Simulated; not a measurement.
Input

```yaml
crystal:
  lattice:
    - [-1.7254177269, 1.4204482736, 1.2653817684]
    - [1.4204482736, -1.7254177269, 1.2653817684]
    - [3.2292911922, 3.2292911922, -1.8239338806]
  atoms:
    - { symbol: Cu, position: [0.9585652268, 0.0414347732, 1.0] }
    - { symbol: Cu, position: [0.7914347732, 0.2085652268, 0.5] }
hamiltonian:
  xc: pbe
  pseudopotentials:
    kind: paw_fr
    paw:
      Cu: "pseudopotentials/Cu.paw"
basis:
  ecutwfc: 420
  fft_grid_basis: typed
kpoints:
  mp_grid: { grid: [16, 16, 8], shift: [0, 0, 0] }
magnetization:
  noncollinear: true
  spin_orbit: true
scf:
  occupations: { method: fermi_dirac, width: 0.1 }
```

Terminal output

```
Engine: dft, x86_64-unknown-linux-gnu
Pseudopotentials: kind: paw_fr
Pseudopotential: Cu, paw_fr, valence charge 19, recommended cutoff 420 eV (normal) 
Functional definition: PBE
  parameter kappa = 0.804
  parameter beta = 0.06672455060314922
  exchange = pbe_x(kappa = kappa, mu = beta*pi^2/3)
  correlation = pbe_c(beta = beta)
non-collinear run that drives no moment, with spin-orbit: no starting moment large enough to seed its density (crystal.atoms[].spin), no starting occupations that ask for one, no magnetisation constraint and no magnetic field, so the semilocal B_xc is pinned to zero
Crystal: 2 atoms, lattice volume = 23.960 Å³
Basis set: ecut = 420 eV, 465 PW (Γ)
Bands: 46, of which v1, the nominal top of the filled ones, is band 38 counted from 1 (37 counted from 0)
Symmetry: 4 space group operations + 4 with time reversal
Magnetic group: BNS 15.86 (UNI 93), of the structure as read, at distance tolerance 2.9e-5 Å
k-points: 554 of 2048
Projection manifold: j_resolved (fully-relativistic pseudo-atomic orbitals)
Non-local potential: Cu, projectors of the file, l = 0: 3, l = 1: 4, l = 2: 6, l = 3: 2
PAW form: soft (Blöchl's): semilocal exchange-correlation on the pseudo side does not see the compensation charge
PAW one-centre angular grid: Cu, 590 points (default); XC on 64 Gauss nodes
Initial density: superposition of atomic densities (chi_scale 0.1, normalization cell)
Initial wavefunctions: pseudopotential atomic-orbital guess
Functional: x = pbe(κ = 0.804, μ = 0.2195149727645171), c = pbe(β = 0.06672455060314922)
SCF iter   1: F=—  HF=-13252.902911 eV  |F-HF|=—  |Δ(HF+E_count)|=         —  Δρ=2.59e-1  dr2=9.93e0  dr2_m=0.00e0 (ungated)  ethr=3.10e-3  |M|=0.00e0 ∫|m|=0.00e0 μB  |m|>n=0.0e0 m-floor=0.0e0 τ_xc=0.0e0  β_m=0.30  ⟨swp⟩=6.8  Hψ=58306  notcnv=0  defer=238
SCF iter   2: F=—  HF=-13251.469078 eV  |F-HF|=—  |Δ(HF+E_count)|=    1.43e0  Δρ=5.50e-2  dr2=6.50e-1  dr2_m=0.00e0 (ungated)  ethr=3.10e-3  |M|=0.00e0 ∫|m|=0.00e0 μB  |m|>n=0.0e0 m-floor=0.0e0 τ_xc=0.0e0  β_m=0.33  ⟨swp⟩=2.7  Hψ=26631  notcnv=0  defer=1180
SCF iter   3: F=—  HF=-13251.197971 eV  |F-HF|=—  |Δ(HF+E_count)|=   2.71e-1  Δρ=3.38e-2  dr2=2.47e-1  dr2_m=0.00e0 (ungated)  ethr=1.71e-3  |M|=0.00e0 ∫|m|=0.00e0 μB  |m|>n=0.0e0 m-floor=0.0e0 τ_xc=0.0e0  β_m=0.51  ⟨swp⟩=2.0  Hψ=15790  notcnv=0  defer=1214
SCF iter   4: F=—  HF=-13251.062816 eV  |F-HF|=—  |Δ(HF+E_count)|=   1.35e-1  Δρ=1.21e-2  dr2=1.35e-2  dr2_m=0.00e0 (ungated)  ethr=6.50e-4  |M|=0.00e0 ∫|m|=0.00e0 μB  |m|>n=0.0e0 m-floor=0.0e0 τ_xc=0.0e0  β_m=0.75  ⟨swp⟩=2.0  Hψ=19607  notcnv=0  defer=1214
SCF iter   5: F=—  HF=-13251.073947 eV  |F-HF|=—  |Δ(HF+E_count)|=   1.11e-2  Δρ=3.19e-3  dr2=1.13e-3  dr2_m=0.00e0 (ungated)  ethr=3.55e-5  |M|=0.00e0 ∫|m|=0.00e0 μB  |m|>n=0.0e0 m-floor=0.0e0 τ_xc=0.0e0  β_m=0.82  ⟨swp⟩=2.0  Hψ=21093  notcnv=0  defer=1214
SCF iter   6: F=—  HF=-13251.073835 eV  |F-HF|=—  |Δ(HF+E_count)|=   1.12e-4  Δρ=1.08e-4  dr2=1.16e-6  dr2_m=0.00e0 (ungated)  ethr=2.98e-6  |M|=0.00e0 ∫|m|=0.00e0 μB  |m|>n=0.0e0 m-floor=0.0e0 τ_xc=0.0e0  β_m=0.90  ⟨swp⟩=2.0  Hψ=17783  notcnv=0  defer=1214
SCF iter   7: F=—  HF=-13251.073837 eV  |F-HF|=—  |Δ(HF+E_count)|=   1.81e-6  Δρ=4.48e-6  dr2=1.79e-9  dr2_m=0.00e0 (ungated)  ethr=2.63e-10  |M|=0.00e0 ∫|m|=0.00e0 μB  |m|>n=0.0e0 m-floor=0.0e0 τ_xc=0.0e0  β_m=0.88  ⟨swp⟩=3.1  Hψ=35851  notcnv=0
SCF iter   8: F=-13251.073837 eV  HF=-13251.073837 eV  |F-HF|=1.00e-10  |Δ(HF+E_count)|=  5.84e-10  Δρ=1.20e-6  dr2=2.29e-10  dr2_m=0.00e0 (ungated)  ethr=4.70e-12  |M|=0.00e0 ∫|m|=0.00e0 μB  |m|>n=0.0e0 m-floor=0.0e0 τ_xc=0.0e0  ⟨swp⟩=1.0  Hψ=37821  notcnv=0
SCF 1 converged in 8 iterations: F = -13251.073837 eV  dr2 = 2.29e-10
SCF converged after 8 iterations
Magnetization: |M| = 0.0000 μB,  M = (+0.0000, +0.0000, +0.0000) μB
Absolute magnetization: 0.0000 μB (∫|m|)
  site 0: m = (+0.0000, +0.0000, +0.0000) μB, |m| = 0.0000 μB  (R = 1.06 Å)
  site 1: m = (+0.0000, +0.0000, +0.0000) μB, |m| = 0.0000 μB  (R = 1.06 Å)
Free energy (F): -13251.073837 eV
Harris-Foulkes:  -13251.073837 eV  (|F-HF|=1.00e-10)
Internal energy: -13251.048356 eV  (E = F + TS)
E sigma→0 (E₀):  -13251.061097 eV
Entropy (-TS):   -0.025481 eV (-12.740 meV/atom)
Fermi energy:    16.439048 eV
--- Per-component energies (eV) ---
  E_band       = -728.985853
  E_kinetic    = 599.624862
  E_local      = -8152.782331  (includes V_loc(G=0)·N_el)
  E_nonlocal   = 778.616304
  E_hartree    = 3589.886933
  E_xc         = -178.963638
  E_vxc        = -230.936168  (∫ρ·V_xc dr)
  E_paw        = -3326.035886  (= ΣΔE_a)
  E_vpaw       = -903.284666  (= ΣTr[D̂ρ^β])
  E_aug_tail   = 0.000485  (compensation charges beyond the density's cutoff)
  E_ewald      = -6561.395086
  E_smearing   = -0.025481  (= −TS)
  E_closure    = -0.000000  (closes the sum)
  Σ components = -13251.073837   (vs F -13251.073837, Δ=0.00e0)
```

The run behind this (2 atoms in its input) took 2 min (wall time) on one thread (processor not recorded). The program was a development build.
